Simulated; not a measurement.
## RbLuS₂ (NaFeO2-type structure): a workflow

**The experiment.** The Crystallography Open Database holds a measured cell of trigonal RbLuS2 (space group R-3m) at 293 K (1996): a, c = 3.991, 22.838 Å, 26.25 Å³/atom.

Method: PBE, scalar-relativistic; no spin polarisation; PAW, 420 eV, Γ-centred 10×10×10 mesh, 0.05 eV Gaussian smearing; PAW files: the program's generated set soft_2.

The start was a prototype's sites filled with these elements; the Crystallography Open Database holds the compound in this structure.

Starting cell, 1 % over the database's volume:

```
Rb Lu S
1.0
     2.03549    1.17519    7.38962
    -2.03549    1.17519    7.38962
     0.00000   -2.35039    7.38962
Rb Lu S
1 1 2
Direct
  0.50000 0.50000 0.50000
  0.00000 0.00000 0.00000
  0.26670 0.26670 0.26670
  0.73330 0.73330 0.73330
```

The steps in volume:

```
run  level    k-mesh                    kind  V (Å³/atom)  P (GPa)  E − E(final) (meV/atom)  gap on the mesh (eV)
  1    PBE  10×10×10  cell and atoms relaxed        26.56      0.0                      0.0                  2.33
```

Cell and atoms are those of this level's equilibrium.

The final structure (symmetry read at 0.01 Å). Symmetry: R-3m, No. 166, trigonal system. Conventional cell: a = 4.001 Å, b = 4.001 Å, c = 22.987 Å, α = 90.00°, β = 90.00°, γ = 120.00°. Rb (site symmetry -3m) has 6 S at 3.32 Å as nearest neighbours. Lu (site symmetry -3m) is surrounded by 6 S at 2.73 Å. S (site symmetry 3m) is surrounded by 3 Lu at 2.73 Å. (Neighbours are counted to 15 % beyond the shortest distance.)

| atom | site | symmetry | x | y | z |
| --- | --- | --- | --- | --- | --- |
| Rb | 3b | -3m | 0.6667 | 0.3333 | 0.8333 |
| Lu | 3a | -3m | 0.0000 | 0.0000 | 0.0000 |
| S | 6c | 3m | 0.3333 | 0.6667 | 0.9370 |

At the final geometry the gap, band path included, is 2.33 eV. The equation of state gives B0 = 44 GPa and B0′ = 4.5. Against the elements' standard states, run alike and uncorrected, the formation energy is -1.82 eV/atom. The runs in the table took roughly 1.8 core-minutes.

**Why it comes out so.**

Within 0.6 eV of the edges the projected states are 93 % S 3p at the top of the valence band and 79 % Lu 5d at the bottom of the conduction band. The lowest excitation takes an electron from S back to Lu, as in polar semiconductors.

Shannon's ionic radii give a check on the bond lengths: Rb⁺ with 6 neighbours 1.52 Å + S²⁻ 1.84 Å = 3.36 Å against a computed mean of 3.32 Å; Lu³⁺ with 6 neighbours 0.86 Å + S²⁻ 1.84 Å = 2.70 Å against a computed mean of 2.73 Å. Sums and bonds agree within 3 %, so ion sizes set the bond lengths.

**Against experiment.** PBE gives 4.001, 22.987 Å and 26.56 Å³/atom, +1.2 % in volume (+0.4 % in length) from the database's cell. PBE usually overestimates volumes by a few per cent. The static lattice also lacks zero-point motion and thermal expansion, roughly 1.0 to 2.6 % in volume at 293 K by Grüneisen's rule, γ·3k_BT/(B0·V0) with γ of 1 to 2.5, so its own overestimate is larger than the figure.

Semilocal functionals underestimate band gaps, commonly by a third or more. Scalar-relativistic only: spin–orbit splittings of the heavy atoms' levels are missing.

Hardware used for the timed run behind this: 2 threads of Intel Xeon Platinum 8375C (Ice Lake). The host was shared, and the program was a development build.
